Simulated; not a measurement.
Computed with DFT PBE, scalar-relativistic, plane waves, PAW. All cells share a 420 eV cutoff and Γ-centred k meshes spaced about 0.3 Å⁻¹ or finer (0.25 for metals, 2π included). No spin polarisation.

All energies are static (0 K, no zero-point motion).

Two forms of TaF were relaxed alike.

1.

```
Ta F
1.0
     1.44514    0.83435    8.76301
    -1.44514    0.83435    8.76301
     0.00000   -1.66870    8.76301
Ta F
2 2
Direct
  0.11805 0.11805 0.11805
  0.88195 0.88195 0.88195
  0.39517 0.39517 0.39517
  0.60483 0.60483 0.60483
```

2.

```
Ta F
1.0
     1.44521    0.83439    8.70698
    -1.44521    0.83439    8.70698
     0.00000   -1.66879    8.70698
Ta F
2 2
Direct
  0.78441 0.78441 0.78441
  0.21560 0.21560 0.21560
  0.39449 0.39449 0.39449
  0.60551 0.60551 0.60551
```

Question: Which form is favoured at zero pressure, and by what margin per atom?

Answer: They are level within the accuracy (under 1 meV/atom apart). Cell 1 has space group R-3m (No. 166), 15.8 Å³/atom and no gap on its mesh; cell 2 has space group R-3m (No. 166), 15.7 Å³/atom and no gap. In cell 1, Ta has 3 F at 2.23 Å and 9 Ta at 2.89–3.05 Å; F is surrounded by 3 Ta at 2.23 Å. In cell 2, around Ta lie 3 F at 2.23 Å and 9 Ta at 2.89–3.05 Å; around F lie 3 Ta at 2.23 Å. Both come from trial cells of a structure search, whose lowest cell (C2/m, 15.9 Å³/atom) lies 92 meV/atom below the lower of the two.

The k mesh leaves some 4 meV/atom of noise in the energy of each metallic cell. Weakly bound directions are ill-defined at this level, which has no dispersion term (R-3m at 15.8 Å³/atom, R-3m at 15.7 Å³/atom), and this can change margins and order among such cells. These runs have no spin–orbit coupling, which can matter for Ta. Trial moments fell under 0.15 μB along the way in R-3m; another start might hold them. Cells relaxed within their symmetry can be saddle points. Some candidate types were left out of the draw beforehand, so a known form may be missing.

Wall times with 4 atoms in the input, where recorded: PBE single point (4 runs), 11 to 12 s each; PBE cell relaxation (3 runs), 3.3 to 6.9 min each. They ran on one thread of Arm Neoverse V2. Launch command: `dft run input.yaml --threads 1 --pin off --max-ram 2560MiB --backend cpu --events-out ev --progress --plain --runs-dir out`. The times give a sense of scale, and aren't a controlled comparison. The hosts were shared, and the program was a development build.
